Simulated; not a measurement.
# Cr in Ru(0001), 2x2: scattering by a point defect

Aim: the resistance that Cr in Ru(0001), 2x2 adds to the host.

Method: plane-wave DFT, PBE, PAW files, collinear spin; ballistic transport by layer matching (Landauer), zero bias; PAW set soft_1, in the first sound run; inputs show where later runs differ.

## 1. Starting point

The cell holds 64 atoms: 63 Ru and 1 Cr. Its edges and angles: a = 5.412 Å, b = 5.412 Å, c = 34.255 Å, α = 90.0°, β = 90.0°, γ = 120.0°. It derives from Ru. Regions: lead, 40 atoms (40 Ru); scattering region, 24 atoms (23 Ru and 1 Cr). The structure is stacked along c, and the current runs across the ab planes.

## 2. Transmission at ideal sites

The defect sits in one plane of the supercell, all atoms on ideal sites; the layers about the cell's end are the lead. The mesh across the current, 12×12, is finer than the density's, because channels open and close sharply across the zone. Energies from -0.1 to 0.1 eV in steps of 0.05 eV are too few for the program's thermal sum, so it prints no conductance; for a metal the transmission near the Fermi level serves, at a fraction of the cost.

Input file input.yaml:

```yaml
crystal:
  lattice:
    - [5.4116, 0.0, 0.0]
    - [-2.7058, 4.6865830751, 0.0]
    - [0.0, 0.0, 34.2552]
  atoms:
    - { symbol: Ru, position: [0.1666666667, 0.3333333333, 0.03125] }
    - { symbol: Ru, position: [0.1666666667, 0.8333333333, 0.03125] }
    - { symbol: Ru, position: [0.6666666667, 0.3333333333, 0.03125] }
    - { symbol: Ru, position: [0.6666666667, 0.8333333333, 0.03125] }
    - { symbol: Ru, position: [0.3333333333, 0.1666666667, 0.09375] }
    - { symbol: Ru, position: [0.3333333333, 0.6666666667, 0.09375] }
    - { symbol: Ru, position: [0.8333333333, 0.1666666667, 0.09375] }
    - { symbol: Ru, position: [0.8333333333, 0.6666666667, 0.09375] }
    - { symbol: Ru, position: [0.1666666667, 0.3333333333, 0.15625] }
    - { symbol: Ru, position: [0.1666666667, 0.8333333333, 0.15625] }
    - { symbol: Ru, position: [0.6666666667, 0.3333333333, 0.15625] }
    - { symbol: Ru, position: [0.6666666667, 0.8333333333, 0.15625] }
    - { symbol: Ru, position: [0.3333333333, 0.1666666667, 0.21875] }
    - { symbol: Ru, position: [0.3333333333, 0.6666666667, 0.21875] }
    - { symbol: Ru, position: [0.8333333333, 0.1666666667, 0.21875] }
    - { symbol: Ru, position: [0.8333333333, 0.6666666667, 0.21875] }
    - { symbol: Ru, position: [0.1666666667, 0.3333333333, 0.28125] }
    - { symbol: Ru, position: [0.1666666667, 0.8333333333, 0.28125] }
    - { symbol: Ru, position: [0.6666666667, 0.3333333333, 0.28125] }
    - { symbol: Ru, position: [0.6666666667, 0.8333333333, 0.28125] }
    - { symbol: Ru, position: [0.3333333333, 0.1666666667, 0.34375] }
    - { symbol: Ru, position: [0.3333333333, 0.6666666667, 0.34375] }
    - { symbol: Ru, position: [0.8333333333, 0.1666666667, 0.34375] }
    - { symbol: Ru, position: [0.8333333333, 0.6666666667, 0.34375] }
    - { symbol: Ru, position: [0.1666666667, 0.3333333333, 0.40625] }
    - { symbol: Ru, position: [0.1666666667, 0.8333333333, 0.40625] }
    - { symbol: Ru, position: [0.6666666667, 0.3333333333, 0.40625] }
    - { symbol: Ru, position: [0.6666666667, 0.8333333333, 0.40625] }
    - { symbol: Ru, position: [0.3333333333, 0.1666666667, 0.46875] }
    - { symbol: Ru, position: [0.3333333333, 0.6666666667, 0.46875] }
    - { symbol: Ru, position: [0.8333333333, 0.1666666667, 0.46875] }
    - { symbol: Ru, position: [0.8333333333, 0.6666666667, 0.46875] }
    - { symbol: Cr, position: [0.1666666667, 0.3333333333, 0.53125], spin: 2.5 }
    - { symbol: Ru, position: [0.1666666667, 0.8333333333, 0.53125] }
    - { symbol: Ru, position: [0.6666666667, 0.3333333333, 0.53125] }
    - { symbol: Ru, position: [0.6666666667, 0.8333333333, 0.53125] }
    - { symbol: Ru, position: [0.3333333333, 0.1666666667, 0.59375] }
    - { symbol: Ru, position: [0.3333333333, 0.6666666667, 0.59375] }
    - { symbol: Ru, position: [0.8333333333, 0.1666666667, 0.59375] }
    - { symbol: Ru, position: [0.8333333333, 0.6666666667, 0.59375] }
    - { symbol: Ru, position: [0.1666666667, 0.3333333333, 0.65625] }
    - { symbol: Ru, position: [0.1666666667, 0.8333333333, 0.65625] }
    - { symbol: Ru, position: [0.6666666667, 0.3333333333, 0.65625] }
    - { symbol: Ru, position: [0.6666666667, 0.8333333333, 0.65625] }
    - { symbol: Ru, position: [0.3333333333, 0.1666666667, 0.71875] }
    - { symbol: Ru, position: [0.3333333333, 0.6666666667, 0.71875] }
    - { symbol: Ru, position: [0.8333333333, 0.1666666667, 0.71875] }
    - { symbol: Ru, position: [0.8333333333, 0.6666666667, 0.71875] }
    - { symbol: Ru, position: [0.1666666667, 0.3333333333, 0.78125] }
    - { symbol: Ru, position: [0.1666666667, 0.8333333333, 0.78125] }
    - { symbol: Ru, position: [0.6666666667, 0.3333333333, 0.78125] }
    - { symbol: Ru, position: [0.6666666667, 0.8333333333, 0.78125] }
    - { symbol: Ru, position: [0.3333333333, 0.1666666667, 0.84375] }
    - { symbol: Ru, position: [0.3333333333, 0.6666666667, 0.84375] }
    - { symbol: Ru, position: [0.8333333333, 0.1666666667, 0.84375] }
    - { symbol: Ru, position: [0.8333333333, 0.6666666667, 0.84375] }
    - { symbol: Ru, position: [0.1666666667, 0.3333333333, 0.90625] }
    - { symbol: Ru, position: [0.1666666667, 0.8333333333, 0.90625] }
    - { symbol: Ru, position: [0.6666666667, 0.3333333333, 0.90625] }
    - { symbol: Ru, position: [0.6666666667, 0.8333333333, 0.90625] }
    - { symbol: Ru, position: [0.3333333333, 0.1666666667, 0.96875] }
    - { symbol: Ru, position: [0.3333333333, 0.6666666667, 0.96875] }
    - { symbol: Ru, position: [0.8333333333, 0.1666666667, 0.96875] }
    - { symbol: Ru, position: [0.8333333333, 0.6666666667, 0.96875] }
magnetization:
  spin_polarized: true
kpoints:
  mp_grid: { grid: [5, 5, 1] }
hamiltonian:
  xc: pbe
  pseudopotentials: { kind: paw, paw: { folder: soft_1 } }
scf:
  occupations: { method: fermi_dirac, width: 0.1 }
output:
  transmission: { leads: [[0, 8]], kmesh: [12, 12], e_range: [-0.1, 0.1], de: 0.05 }
  write_potential: true
  write_density: true
  volumetric_format: npy
  elf: true
```

Started as:

```bash
$ dft run input.yaml --threads 8 --pin off --max-ram 15360MiB --backend cpu --events-out ev --progress --plain --runs-dir out
```

Numbers of over 12 decimals in the logs are rounded to 6 here.

What it wrote:

```text
Engine: dft, x86_64-unknown-linux-gnu
Pseudopotentials: kind: paw
Pseudopotential: Ru, paw, valence charge 16, recommended cutoff 420 eV (normal), soft_1/Ru.paw
Pseudopotential: Cr, paw, valence charge 14, recommended cutoff 420 eV (normal), soft_1/Cr.paw
Functional definition: PBE
  parameter kappa = 0.804
  parameter beta = 0.066725
  exchange = pbe_x(kappa = kappa, mu = beta*pi^2/3)
  correlation = pbe_c(beta = beta)
Crystal: 64 atoms, lattice volume = 868.777 Å³
Basis set: ecut = 420 eV, 16909 PW (Γ)
Bands: 615, of which v1, the nominal top of the filled ones, is band 511 counted from 1 (510 counted from 0)
Symmetry: 12 space group operations
Space group: P-6m2 (ITA 187), of the structure as read, at distance tolerance 9.5e-5 Å
Magnetic group: BNS 187.209 (UNI 1439), of the structure as read, at distance tolerance 9.5e-5 Å
k-points: 5 of 25 (time reversal used)
Non-local potential: Ru, projectors of the file, l = 0: 3, l = 1: 2, l = 2: 2, l = 3: 1
Non-local potential: Cr, projectors of the file, l = 0: 3, l = 1: 2, l = 2: 3, l = 3: 1
PAW form: soft (Blöchl's): semilocal exchange-correlation on the pseudo side does not see the compensation charge
PAW one-centre angular grid: Ru, 590 points (default); XC on 64 Gauss nodes
PAW one-centre angular grid: Cr, 590 points (default); XC on 64 Gauss nodes
Initial density: superposition of atomic densities (chi_scale 0.1, normalization cell, long waves of neutral atoms (reshape's long-wave potential 2.77 eV rms, cloud 2.85 Å wide))
Starting moments: Σ|m| = 2.5 μB on 1 of 64 sites
Initial wavefunctions: pseudopotential atomic-orbital guess
Functional: x = pbe(κ = 0.804, μ = 0.219515), c = pbe(β = 0.066725)
SCF iter   1: F=—  HF=-373781.326692 eV  |F-HF|=—  |Δ(HF+E_count)|=         —  Δρ=6.54e-2 (↑6.34e-2 ↓6.54e-2)  dr2=1.75e2  dr2_m=1.60e0  M=0.609 μB ∫|m|=1.198 μB  β_m=0.30  ethr=3.10e-3  ⟨swp⟩=5.0  Hψ=19942  notcnv=0  defer=1
Mixer restart at iter 1: flushing history
preconditioner: auto → Kerker (q_TF=auto, 2.803 Å⁻¹)  [metal: Δε(μ)=0.005 eV  Ē_g=5.258 eV  σ=0.100 eV  W_gap=0.01  n_scr=348 (ndim 8)  ℏωp=28.5 eV  f_vac=0.000  D(μ)=54.47/eV (n_scr^D=534)]
spin=Collinear: Kerker preconditioning applied to the charge; magnetization (m = ρ↑ − ρ↓) channel mixes plain (no charge-response kernel on spin).
SCF iter   2: F=—  HF=-373756.286292 eV  |F-HF|=—  |Δ(HF+E_count)|=    2.50e1  Δρ=4.25e-2 (↑4.22e-2 ↓4.25e-2)  dr2=7.19e1  dr2_m=8.96e-1  M=0.497 μB ∫|m|=1.189 μB  β_m=0.56  ethr=3.10e-3  ⟨swp⟩=2.0  Hψ=10385  notcnv=0  defer=86
SCF iter   3: F=—  HF=-373738.407702 eV  |F-HF|=—  |Δ(HF+E_count)|=    1.79e1  Δρ=1.01e-2 (↑1.01e-2 ↓1.00e-2)  dr2=9.59e0  dr2_m=2.64e-2  M=0.352 μB ∫|m|=1.194 μB  β_m=0.58  ethr=3.10e-3  ⟨swp⟩=2.1  Hψ=11503  notcnv=0  defer=86
SCF iter   4: F=—  HF=-373738.281278 eV  |F-HF|=—  |Δ(HF+E_count)|=   1.26e-1  Δρ=5.95e-3 (↑5.95e-3 ↓5.24e-3)  dr2=1.16e0  dr2_m=2.92e-2  M=0.236 μB ∫|m|=1.068 μB  β_m=0.72  ethr=9.39e-4  ⟨swp⟩=2.0  Hψ=7720  notcnv=0  defer=98
SCF iter   5: F=—  HF=-373738.425048 eV  |F-HF|=—  |Δ(HF+E_count)|=   1.44e-1  Δρ=4.86e-3 (↑4.86e-3 ↓3.16e-3)  dr2=1.07e0  dr2_m=2.29e-2  M=0.141 μB ∫|m|=0.876 μB  β_m=0.58  ethr=1.13e-4  ⟨swp⟩=2.0  Hψ=8550  notcnv=0  defer=91
SCF iter   6: F=—  HF=-373738.394009 eV  |F-HF|=—  |Δ(HF+E_count)|=   3.10e-2  Δρ=1.85e-3 (↑1.85e-3 ↓8.47e-4)  dr2=1.59e-1  dr2_m=8.77e-3  M=0.142 μB ∫|m|=0.855 μB  β_m=0.79  ethr=1.05e-4  ⟨swp⟩=2.0  Hψ=11549  notcnv=0  defer=106
SCF iter   7: F=—  HF=-373738.393799 eV  |F-HF|=—  |Δ(HF+E_count)|=   2.09e-4  Δρ=1.51e-3 (↑1.10e-3 ↓1.51e-3)  dr2=1.02e-1  dr2_m=3.01e-3  M=0.124 μB ∫|m|=0.762 μB  β_m=0.71  ethr=1.55e-5  ⟨swp⟩=2.0  Hψ=11276  notcnv=0  defer=109
SCF iter   8: F=—  HF=-373738.390803 eV  |F-HF|=—  |Δ(HF+E_count)|=   3.00e-3  Δρ=9.54e-4 (↑4.38e-4 ↓9.54e-4)  dr2=1.60e-2  dr2_m=2.88e-3  M=0.102 μB ∫|m|=0.661 μB  β_m=0.86  ethr=9.97e-6  ⟨swp⟩=2.0  Hψ=11304  notcnv=0  defer=107
SCF iter   9: F=—  HF=-373738.394810 eV  |F-HF|=—  |Δ(HF+E_count)|=   4.01e-3  Δρ=9.07e-4 (↑9.07e-4 ↓7.77e-4)  dr2=5.91e-2  dr2_m=2.36e-3  M=0.085 μB ∫|m|=0.555 μB  β_m=0.81  ethr=1.57e-6  ⟨swp⟩=2.0  Hψ=10941  notcnv=0  defer=107  recentre
[...]
SCF 1 converged in 26 iterations: F = -373738.393050 eV  dr2 = 2.63e-8
  greatest PAW one-centre occupation: 1.000 electrons in one spin orbital (limit 2), on the Cr atom at site 32 (counted from 0), in its partial waves of l = 0
transmission: 241 of 2394 steps passed
transmission: 481 of 2394 steps passed
[...]
transmission: 2394 of 2394 steps passed
Starting moments: Σ|m| = 194 μB on 64 of 64 sites
[...]
preconditioner: auto → Kerker (q_TF=auto, 2.803 Å⁻¹)  [metal: Δε(μ)=0.005 eV  Ē_g=5.431 eV  σ=0.100 eV  W_gap=0.01  n_scr=348 (ndim 8)  ℏωp=28.5 eV  f_vac=0.000  D(μ)=58.49/eV (n_scr^D=572)]
spin=Collinear: Kerker preconditioning applied to the charge; magnetization (m = ρ↑ − ρ↓) channel mixes plain (no charge-response kernel on spin).
[...]
spin-set hold released at iteration 8 (site moments contracting): the magnetisation degrees of freedom join the quasi-Newton model from the next iteration; the mixer history was flushed
[...]
SCF iter  22: F=—  HF=-373738.390715 eV  |F-HF|=—  |Δ(HF+E_count)|=   2.52e-5  Δρ=4.47e-5 (↑4.13e-5 ↓4.47e-5)  dr2=3.77e-4  dr2_m=1.31e-6  M=-0.000 μB ∫|m|=0.017 μB  β_m=0.55  ethr=1.20e-7  ⟨swp⟩=2.0  Hψ=8762  notcnv=0  defer=35
SCF iter  23: F=—  HF=-373738.390715 eV  |F-HF|=—  |Δ(HF+E_count)|=   6.01e-7  Δρ=2.68e-5 (↑2.56e-5 ↓2.68e-5)  dr2=5.52e-5  dr2_m=3.25e-7  M=-0.004 μB ∫|m|=0.013 μB  β_m=0.42  ethr=3.69e-8  ⟨swp⟩=1.0  Hψ=6110  notcnv=0  defer=35
SCF iter  24: F=—  HF=-373738.393050 eV  |F-HF|=—  |Δ(HF+E_count)|=   2.33e-3  Δρ=1.02e-5 (↑8.15e-6 ↓1.02e-5)  dr2=7.76e-6  dr2_m=1.71e-7  M=-0.002 μB ∫|m|=0.007 μB  β_m=0.53  ethr=5.40e-9  ⟨swp⟩=1.6  Hψ=6453  notcnv=0  defer=34
SCF iter  25: F=—  HF=-373738.393050 eV  |F-HF|=—  |Δ(HF+E_count)|=   4.96e-8  Δρ=3.94e-6 (↑3.93e-6 ↓3.94e-6)  dr2=9.22e-7  dr2_m=5.56e-8  M=-0.001 μB ∫|m|=0.002 μB  β_m=0.64  ethr=7.59e-10  ⟨swp⟩=1.9  Hψ=7663  notcnv=0  defer=34
SCF iter  26: F=—  HF=-373738.393050 eV  |F-HF|=—  |Δ(HF+E_count)|=   2.60e-8  Δρ=3.00e-6 (↑2.86e-6 ↓3.00e-6)  dr2=5.34e-7  dr2_m=1.17e-8  M=-0.000 μB ∫|m|=0.002 μB  β_m=0.50  ethr=9.02e-11  ⟨swp⟩=1.2  Hψ=6112  notcnv=0  defer=34
SCF iter  27: F=—  HF=-373738.393050 eV  |F-HF|=—  |Δ(HF+E_count)|=   1.87e-8  Δρ=1.60e-6 (↑1.60e-6 ↓1.40e-6)  dr2=1.11e-7  dr2_m=5.09e-9  M=-0.000 μB ∫|m|=0.001 μB  β_m=0.48  ethr=5.23e-11  ⟨swp⟩=1.2  Hψ=6181  notcnv=0  defer=34
SCF iter  28: F=—  HF=-373738.393050 eV  |F-HF|=—  |Δ(HF+E_count)|=   4.48e-9  Δρ=1.59e-6 (↑1.55e-6 ↓1.59e-6)  dr2=2.08e-7  dr2_m=2.02e-9  M=0.000 μB ∫|m|=0.001 μB  β_m=0.37  ethr=9.78e-12  ⟨swp⟩=2.1  Hψ=10813  notcnv=0
iter 29 did not close the SCF: its close was put off for a magnetic moment that had not settled (scf_convergence_deferred on its scf_iter line)
SCF iter  29: F=-373738.393050 eV  HF=-373738.393050 eV  |F-HF|=1.57e-8  |Δ(HF+E_count)|=   4.07e-9  Δρ=4.89e-7 (↑4.24e-7 ↓4.89e-7)  dr2=1.64e-8  dr2_m=1.16e-9  M=0.000 μB ∫|m|=0.000 μB  β_m=0.44  ethr=9.78e-12  ⟨swp⟩=1.0  Hψ=12329  notcnv=0
SCF iter  30: F=-373738.393050 eV  HF=-373738.393050 eV  |F-HF|=2.44e-9  |Δ(HF+E_count)|=  5.24e-10  Δρ=3.44e-7 (↑3.44e-7 ↓2.52e-7)  dr2=3.04e-9  dr2_m=3.75e-10  M=0.000 μB ∫|m|=0.000 μB  ethr=1.61e-12  ⟨swp⟩=1.0  Hψ=12468  notcnv=0
SCF 2 converged in 30 iterations: F = -373738.393050 eV  dr2 = 3.04e-9
WARN: the starting moments were not kept: the SCF closed with an absolute magnetisation of 2.9e-4 μB, where they sum to 2.5 μB in size (1 site). That is at most 0.1 of that sum. Measured as dr2_m measures the in/out step, that magnetisation stands 1.4e-8 eV from none, at or under the dr2_threshold of 1.0e-7 eV: it is no larger than a step whose dr2_m would equal this threshold. The system may hold no moment; this SCF [...]
SCF converged after 26 iterations
Magnetization: 0.0000 μB (511.0000 up, 511.0000 down)
Absolute magnetization: 0.0003 μB (∫|ρ↑−ρ↓|, with the PAW one-centre terms)
Spin contamination: 0.0000 ħ² per cell (⟨S²⟩ above its minimum at these occupations)
Per-site moments (μB) at R_I (Å): [(1.78395135700377e-6, 1.093251), (-7.699516520492709e-7, 1.093251), (-7.69951652563693e-7, 1.093251), (-7.699516521019983e-7, 1.093251), (-6.917691738377598e-7, 1.093251), (-6.917691738314166e-7, 1.093251), (-6.917691738019894e-7, 1.093251), (1.7618420364359323e-6, 1.093251), (2.100085450962154e-6, 1.093251), (-4.983247097204582e-7, 1.093251), (-4.98324710191899e-7, 1.093251), (-4.9 [...]
Free energy (F): -373738.393050 eV
Harris-Foulkes:  -373738.393050 eV  (|F-HF|=2.61e-8)
Internal energy: -373736.350303 eV  (E = F + TS)
E sigma→0 (E₀):  -373737.371676 eV
Entropy (-TS):   -2.042747 eV (-31.918 meV/atom)
Fermi energy:    23.240260 eV
--- Per-component energies (eV) ---
  E_band       = -3737.452304
  E_kinetic    = 29305.406548
  E_local      = -81321.648148  (includes V_loc(G=0)·N_el)
  E_nonlocal   = 26028.529243
  E_hartree    = 27120.730056
  E_xc         = -10834.650045
  E_vxc        = -13703.368614  (∫ρ·V_xc dr)
  E_paw        = -221812.307275  (= ΣΔE_a)
  E_vpaw       = -18287.871167  (= ΣTr[D̂ρ^β])
  E_aug_tail   = 0.040145  (compensation charges beyond the density's cutoff)
  E_ewald      = -142222.450827
  E_smearing   = -2.042747  (= −TS)
  E_closure    = 0.000000  (closes the sum)
  Σ components = -373738.393050   (vs F -373738.393050, Δ=0.00e0)
--- Band table (eV; the first three rows and the last of 10) ---
  k-point 0 ↑: bands = [... 507 lower, 24.0041, 24.0081, 24.0081, 24.0110, 24.0111, 24.0402, 24.0402, 24.1746, ... 100 higher]
  k-point 1 ↑: bands = [... 507 lower, 23.3843, 23.3980, 23.7314, 23.7347, 23.7810, 23.7872, 23.7939, 23.7973, ... 100 higher]
  k-point 2 ↑: bands = [... 507 lower, 22.9443, 22.9552, 22.9879, 23.0317, 23.0823, 23.1253, 23.1436, 23.2794, ... 100 higher]
  k-point 4 ↓: bands = [... 507 lower, 22.8787, 22.8990, 22.8996, 22.9216, 22.9340, 22.9969, 23.2280, 23.2410, ... 100 higher]
--- Transmission ---
  basis      : 223 plane waves across, 63 finite elements along
  points     : 19, standing for a mesh of 12 x 12
  energies   : 5 from -0.100000 to 0.100000 eV about the Fermi level, 0.050000 eV apart; the leads are filled to 0.000000 eV, and channels, transmission and decay are at 0.000000 eV
  crystal 0  : Ru8, at the sites [0, 8], period 4.2819 Å, over 32.11 Å; its Hamiltonian steps by up to 1.8 meV
    offset         : up to 0.0000 Å between an atom of the period and one for which it stands
    channels       : 5.930556e0 up, 5.930556e0 down
    conductance    : none, the energies end too early or step too widely for 300 K: set another output.transmission.e_range or a lower de, or, where they end at an eighth of basis.ecutwfc, a higher one
  junction   : crystal 0 to crystal 0, 1.44 to 31.42 Å
    transmission   : 4.984076e0 up, 4.983970e0 down
    conductance    : none, the energies end too early or step too widely for 300 K: set another output.transmission.e_range or a lower de, or, where they end at an eighth of basis.ecutwfc, a higher one
```

The job ended after 13 min (8 threads of Intel Xeon Platinum 8375C at 2.90GHz (Ice Lake), shared host; peak memory 9.3 GiB).

This step gave:

- free energy: -373738.3930 eV
- energy at zero smearing: -373737.3717 eV
- Fermi energy: 23.24 eV
- cell area: 25.36 Å²
- transmission, spin up: 4.984
- transmission, spin down: 4.984
- open channels, spin up: 5.931
- open channels, spin down: 5.931
- step of the lead's potential: 1.8 meV

Per spin. Table of transmission, zone mean, T up = T down by energy, zero at the Fermi level:

| energy (eV) | transmission, zone mean, T up = T down |
| --- | --- |
| -0.1000 | 4.93 |
| -0.0500 | 5.00 |
| 0.0000 | 4.98 |
| 0.0500 | 5.00 |
| 0.1000 | 4.73 |

Per spin. Open channels, zone mean, lead up = lead down against energy, zero at the Fermi level:

| energy (eV) | open channels, zone mean, lead up = lead down |
| --- | --- |
| -0.1000 | 5.64 |
| -0.0500 | 6.01 |
| 0.0000 | 5.93 |
| 0.0500 | 5.81 |
| 0.1000 | 5.22 |

Transmission over k1 and k2. At 0.0000 eV from the Fermi level, spin up.

Values, 12 rows by 12 columns:
```
 4.0  5.1  4.6  3.0  3.0  4.6  5.1  4.0  4.9  3.6  3.6  4.9
 3.0  4.6  4.8  4.8  4.8  4.8  4.8  4.6  3.0  3.6  2.9  3.6
 2.6  3.0  4.8  6.7  5.9  5.9  6.7  4.8  3.0  2.6  3.6  3.6
 3.0  3.0  4.8  5.9  6.7  9.3  6.7  5.9  4.8  3.0  3.0  4.9
 4.0  4.6  4.8  5.9  9.3 11.5 11.5  9.3  5.9  4.8  4.6  4.0
 5.0  5.1  4.8  6.7  6.7 11.5 11.5 11.5  6.7  6.7  4.8  5.1
 4.0  4.0  4.6  4.8  5.9  9.3 11.5 11.5  9.3  5.9  4.8  4.6
 3.0  4.9  3.0  3.0  4.8  5.9  6.7  9.3  6.7  5.9  4.8  3.0
 2.6  3.6  3.6  2.6  3.0  4.8  6.7  5.9  5.9  6.7  4.8  3.0
 3.0  3.6  2.9  3.6  3.0  4.6  4.8  4.8  4.8  4.8  4.8  4.6
 4.0  4.9  3.6  3.6  4.9  4.0  5.1  4.6  3.0  3.0  4.6  5.1
 5.0  4.0  3.0  2.6  3.0  4.0  5.0  4.0  3.0  2.6  3.0  4.0
```
Columns: k1 (b1) from -0.5 to 0.417; rows upwards: k2 (b2) from -0.5 to 0.417.

Open channels over k1 and k2. At 0.0000 eV from the Fermi level, spin up.

Ten even steps from '_' (3.0) to '@' (12.0):
```
--==::....::==--==::::==
..::::::::::::::..::..::
__..::========::..__::::
....::====%%====::....==
--::::==%%@@@@%%==::::--
--==::====@@@@@@====::==
----::::==%%@@@@%%==::::
..==....::====%%====::..
__::::__..::========::..
..::..::..::::::::::::::
--==::::==--==::....::==
----..__..------..__..--
```
Columns: k1 (b1) from -0.5 to 0.417; rows upwards: k2 (b2) from -0.5 to 0.417.

Transmission over k1 and k2. At 0.0000 eV from the Fermi level, spin down.

Ten even steps from '0' (2.6) to '9' (11.5):
```
122002212112
022222220101
002433420011
002347432002
122379973221
222449994422
112237997322
020023474320
011002433420
010102222222
121121220022
210001210001
```
Columns: k1 (b1) from -0.5 to 0.417; rows upwards: k2 (b2) from -0.5 to 0.417.

Open channels over k1 and k2. At 0.0000 eV from the Fermi level, spin down.

Values, 12 rows by 12 columns:
```
 6.0  7.0  5.0  4.0  4.0  5.0  7.0  6.0  7.0  5.0  5.0  7.0
 4.0  5.0  5.0  5.0  5.0  5.0  5.0  5.0  4.0  5.0  4.0  5.0
 3.0  4.0  5.0  7.0  7.0  7.0  7.0  5.0  4.0  3.0  5.0  5.0
 4.0  4.0  5.0  7.0  7.0 11.0  7.0  7.0  5.0  4.0  4.0  7.0
 6.0  5.0  5.0  7.0 11.0 12.0 12.0 11.0  7.0  5.0  5.0  6.0
 6.0  7.0  5.0  7.0  7.0 12.0 12.0 12.0  7.0  7.0  5.0  7.0
 6.0  6.0  5.0  5.0  7.0 11.0 12.0 12.0 11.0  7.0  5.0  5.0
 4.0  7.0  4.0  4.0  5.0  7.0  7.0 11.0  7.0  7.0  5.0  4.0
 3.0  5.0  5.0  3.0  4.0  5.0  7.0  7.0  7.0  7.0  5.0  4.0
 4.0  5.0  4.0  5.0  4.0  5.0  5.0  5.0  5.0  5.0  5.0  5.0
 6.0  7.0  5.0  5.0  7.0  6.0  7.0  5.0  4.0  4.0  5.0  7.0
 6.0  6.0  4.0  3.0  4.0  6.0  6.0  6.0  4.0  3.0  4.0  6.0
```
Columns: k1 (b1) from -0.5 to 0.417; rows upwards: k2 (b2) from -0.5 to 0.417.

(Part 1 of 3 ends here.)

[Logs are printed without paths, hosts, clocks, repeated set-up lines and the standing remarks that a program may print on its own settings, such as how far it seeks lower states.]

[Hosts, paths, dates, database ids (printed as entryN), source tags and the programs' standing remarks are cut or masked in the printed files.]
